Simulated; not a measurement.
## Relaxing BeBr$_{2}$ in the CdI2 type

First guess:

```yaml
crystal:
  lattice:
    - [3.17576, 0.00000, 0.00000]
    - [-1.58788, 2.75029, 0.00000]
    - [0.00000, 0.00000, 5.08121]
  atoms:
    - { symbol: Be, position: [0.00000, 0.00000, 0.00000] }
    - { symbol: Br, position: [0.33333, 0.66667, 0.25000] }
    - { symbol: Br, position: [0.66667, 0.33333, 0.75000] }
```

Level of theory: DFT, PBE, PAW with the program's default frozen-core files, scalar-relativistic.

Cell and atoms relax within the symmetry of the start on a 13×13×7 k mesh with 0.08 eV Fermi–Dirac smearing.

The start is built from a prototype, known or not as a phase of this compound; the cutoff is 420 eV.

What is the pressure of the first guess?

33.7 GPa.

What does it relax to?

a = 3.509 Å, b = 3.509 Å, c = 6.995 Å, α = 90.00°, β = 90.00°, γ = 120.00° (conventional cell), 24.87 Å³ per atom:
```
CELL_PARAMETERS angstrom
3.50909 0.00000 0.00000
-1.75455 3.03896 0.00000
0.00000 0.00000 6.99532
ATOMIC_POSITIONS crystal
Be 0.00000 0.00000 0.00000
Br 0.33333 0.66667 0.19557
Br 0.66667 0.33333 0.80443
```

How much energy does the relaxation release?

510 meV/atom.

Time and hardware: the run behind this (3 atoms in its input) needed 50 s of wall time on one thread of Arm Neoverse V2, with a peak memory of 0.42 GiB. The command was `dft run input.yaml --threads 1 --pin off --max-ram 3072MiB --backend cpu --events-out ev --progress --plain --runs-dir out`. The host was shared, so the time is rough. The program was a development build.
